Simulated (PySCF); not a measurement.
OH2, in a box:

```
CELL_PARAMETERS angstrom
10.00000 0.00000 0.00000
0.00000 11.00000 0.00000
0.00000 0.00000 10.00000
ATOMIC_POSITIONS crystal
O 0.46284 0.52921 0.48231
H 0.53976 0.56086 0.52790
H 0.47673 0.44295 0.47890
```

Base run:

```yaml
Program: PySCF 2.14.0
Functional: PBE
Potentials_or_basis: def2-svp (all-electron)
k_mesh: 1 × 1 × 1
Occupations: fixed
Spin: no spin polarisation
```

Its results: gap between the frontier levels 7.02 eV.

Task: The run is repeated on the same cell with these changes: functional from PBE to PBE50. What comes out?

Result: Gap between the frontier levels 13.13 eV.

PBE50 gives the wider gap, since exact exchange removes part of the self-interaction.

Caveats: this is a molecule in a periodic box at the Γ point, so its band gap is the HOMO-LUMO gap; the basis of atomic orbitals isn't converged, which shifts pressures, moduli and gaps.

Time and hardware: of two timed runs behind this (inputs of 3 atoms), the shorter took 2.4 s of wall time and the longer 3.9 s, on 2 threads of Intel Xeon at 2.7 GHz. The hosts were shared with other jobs.
